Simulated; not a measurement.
YP (zincblende), relaxed with r2SCAN: 5 runs in a PAW code, each a construction of maximally localised Wannier functions. It is cubic, F-43m (No. 216); a = 6.290 Å in the conventional setting, 31.10 Å³ an atom. Y has 4 P at 2.72 Å; P has 4 Y at 2.72 Å. The cell comes from a prototype generator: it can be a known phase or a hypothetical one. Spin polarisation is off.

```
CELL_PARAMETERS angstrom
0.00000 3.14490 3.14490
3.14490 0.00000 3.14490
3.14490 3.14490 0.00000
ATOMIC_POSITIONS crystal
Y 0.00000 0.00000 0.00000
P 0.25000 0.25000 0.25000
```

Windows count from the top of the filled bands; a dash means that no such window was set (without an outer window there is no disentanglement).

```tsv
functional	SCF mesh	trial orbitals	functions	mesh	window (eV)	frozen (eV)	Ω total (Å²)	Ω invariant (Å²)	largest spread (Å²)	least projectability	interpolation miss of the model's filled bands (eV, to the nearest computed level)
PBE	6×6×6	P s, P p	4	4×4×4	–	–	8.73	7.45	2.18	0.83	0.028
PBE	6×6×6	P s, P p	4	6×6×6	–	–	9.37	8.07	2.34	0.83	0.006
PBE	6×6×6	P p	3	4×4×4	–	–	8.65	8.40	2.88	0.83	0.029
r2SCAN	6×6×6	P s, P p	4	4×4×4	–	–	8.49	7.22	2.12	0.83	0.024
HSE06	4×4×4	P s, P p	4	4×4×4	–	–	8.35	7.10	2.09	0.84	–
```

A dash in the last column means that the miss wasn't evaluated.

For P s, P p with PBE the spread goes 8.73 Å² (4×4×4), 9.37 Å² (6×6×6): finite differences on a coarse mesh understate it.

The runs are scalar-relativistic, without spin-orbit coupling.

Run times: 5 timed runs behind this (inputs of 2 atoms) needed 1.2 to 19 s of wall time each (median 1.4 s), on 4 threads of Arm Neoverse V2. Launch command: `dft run input.yaml --threads 4 --pin off --max-ram 3686MiB --backend cpu --events-out ev --progress --plain --runs-dir out`. The hosts were shared, so the times are rough. The program was a development build.
